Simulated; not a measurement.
Level of theory: DFT PBE, scalar-relativistic, plane waves, PAW. Settings: cutoff 420 eV, Γ-centred meshes spaced at most about 0.3 Å⁻¹, and about 0.25 Å⁻¹ or finer for metals (2π included), Gaussian smearing. No spin polarisation in the final relaxations.

These are static total energies at zero pressure. All come from trial cells, and lower structures may exist.

Question: Order these relaxed structures of InAs2 by energy, lowest first, with the energy over the lowest of them.
A. Space group P6_3/mmc (No. 194), hexagonal, a = 3.723 Å, c = 12.101 Å. Around In lie 6 As at 3.16 Å; around As lie 3 As at 2.58 Å and 3 In at 3.16 Å.
B. Space group P6_3/mmc (No. 194), hexagonal, a = 3.625 Å, c = 13.560 Å. In has 6 As at 3.40 Å, 6 In at 3.63 Å and 2 As at 4.11 Å; As has 3 As at 2.54 Å, 3 In at 3.40 Å, 6 As at 3.63 Å and 1 In at 4.11 Å.
C. Space group R32 (No. 155), trigonal, a = 6.739 Å, c = 10.684 Å. In has 6 As at 2.87–2.94 Å; As on a site of symmetry 2 is surrounded by 2 As at 2.81 Å and 4 In at 2.87–2.94 Å; around As on a site of symmetry 32 lie 6 As at 2.81 Å.
D. Space group I4/mcm (No. 140), tetragonal, a = 5.895 Å, c = 7.853 Å. In is surrounded by 8 As at 2.98 Å; around As lie 1 As at 2.51 Å, 4 In at 2.98 Å and 4 As at 3.17 Å.

Answer: A (0 meV/atom), B (25 meV/atom), D (70 meV/atom), C (96 meV/atom). Forms: A P6_3/mmc; B P6_3/mmc; D I4/mcm; C R32. Counting As atoms around In (those within 1.25 times the shortest such distance or 1.15 times the sum of covalent radii; a plus sign parts nearer from farther groups; the shortest distance is added where it exceeds 1.18 times the sum of covalent radii): A has In 6 from 3.2 Å; B has In 6+2 from 3.4 Å; D has In 8; C has In 6. A holds As–As nets (shortest 2.58 Å); B holds As–As nets (shortest 2.54 Å); D holds As–As pairs (shortest 2.51 Å) (bonds between like non-metal atoms; other contacts aren't counted). Even the lowest lies +0.06 eV/atom against the elements.

Cells relaxed within their symmetry can be saddle points. Some candidate types were left out of the draw beforehand, so a known form may be missing.

Time and hardware: 4 of the runs behind this (PBE cell relaxation; inputs of 6 atoms) needed 5.4 to 60 min of wall time each, on one thread of AMD EPYC (Zen 3). Launch command: `dft run input.yaml --threads 1 --pin off --max-ram 2560MiB --backend cpu --events-out ev --progress --plain --runs-dir out`. The hosts were shared, so the times are rough. The program was a development build.
